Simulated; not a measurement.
Structure optimisation: chlorine, Cl2 molecule

All numbers below come from DFT, r2SCAN, plane waves (500 eV) with PAW, scalar-relativistic. (PAW data from PBE, frozen cores regenerated.)

k-point mesh 1×1×1, Fermi-Dirac smearing 0.01 eV, no spin polarisation. The box is fixed.

Starting structure:

```cif
data_structure
_symmetry_space_group_name_H-M 'P 1'
_symmetry_Int_Tables_number 1
_cell_length_a 12.0000
_cell_length_b 12.3000
_cell_length_c 12.6000
_cell_angle_alpha 90.000
_cell_angle_beta 90.000
_cell_angle_gamma 90.000
_cell_volume 1859.76
loop_
_atom_site_label
_atom_site_type_symbol
_atom_site_fract_x
_atom_site_fract_y
_atom_site_fract_z
_atom_site_occupancy
Cl1 Cl 0.50000 0.50000 0.42063 1
Cl2 Cl 0.50000 0.50000 0.57937 1
```

Question: What is the relaxed bond length?

Answer: 1.991 Å (start 2.000 Å).

The r2SCAN relaxation behind this (2 atoms in its input) needed 3.7 min (wall time) on one thread (processor not recorded). The program was a development build.
